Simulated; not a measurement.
Below is a relaxed structure of CrSi6Mo2. The cell was found from a structure generator's guess, not taken from experiment.

These are results of DFT PBE, scalar-relativistic, plane waves, PAW, not measurements. Cutoff 420 eV, Γ-centred mesh, Gaussian smearing, no spin polarisation.

```xyz
9
Lattice="0.0000 3.8882 6.7357 2.2496 0.0000 6.7357 2.2496 3.8882 0.0000" Properties=species:S:1:pos:R:3 pbc="T T T"
Cr    0.0000    0.0000    0.0000
Si    2.2496    2.6138    2.2091
Si    2.2496    2.6040    6.7357
Si    2.2496    2.6138   11.2623
Si    2.2496    5.1627    2.2091
Si    2.2496    5.1725    6.7357
Si    2.2496    5.1627   11.2623
Mo    2.2496    3.8882    8.9721
Mo    2.2496    3.8882    4.4993
```

The zero of energy is the elements' standard structures at the same level; no fitted shifts are applied.

(1) What space group does it have?

(2) How far does it lie from the elements in energy?

(3) Is it a metal?

Results:

(1) Fmmm (No. 69). Conventional cell: a = 4.499 Å, b = 7.776 Å, c = 13.471 Å. Cr is surrounded by 10 Si at 2.55–2.60 Å and 4 Mo at 3.17 Å; Si on a site of symmetry m is surrounded by 5 Si at 2.55–2.68 Å, 1 Cr at 2.55 Å, 4 Mo at 2.59–2.62 Å and 4 Si at 3.15–3.23 Å; Si on a site of symmetry m2m has 5 Si at 2.57–2.61 Å, 2 Mo at 2.58 Å, 3 Cr at 2.59–2.60 Å and 4 Si at 3.15 Å; around Mo lie 10 Si at 2.58–2.62 Å, 2 Cr at 3.17 Å and 2 Mo at 3.19 Å.

(2) −0.43 eV/atom. It lies below the elements, which doesn't yet make it stable against other compounds or structures.

(3) Yes, bands cross the Fermi level on the 10×10×10 mesh.

The last run used a 10×10×10 mesh for its 9-atom cell and Gaussian smearing of 0.10 eV. Trial moments died out on the coarse mesh, so the last step has no spin; another magnetic start might hold. A later test with randomly moved atoms came back to the same energy, though modes that don't fit the test's cell weren't probed.

Wall times with 9 atoms in the input, where recorded: PBE single point, 14 s; PBE cell relaxation (2 runs), 53 to 78 s each. They ran on 4 threads of Intel Xeon at 2.7 GHz. Launch command: `dft run input.yaml --threads 4 --pin off --max-ram 8192MiB --backend cpu --events-out ev --progress --plain --runs-dir out`. The times give a sense of scale, and aren't a controlled comparison. The hosts were shared, and the program was a development build.
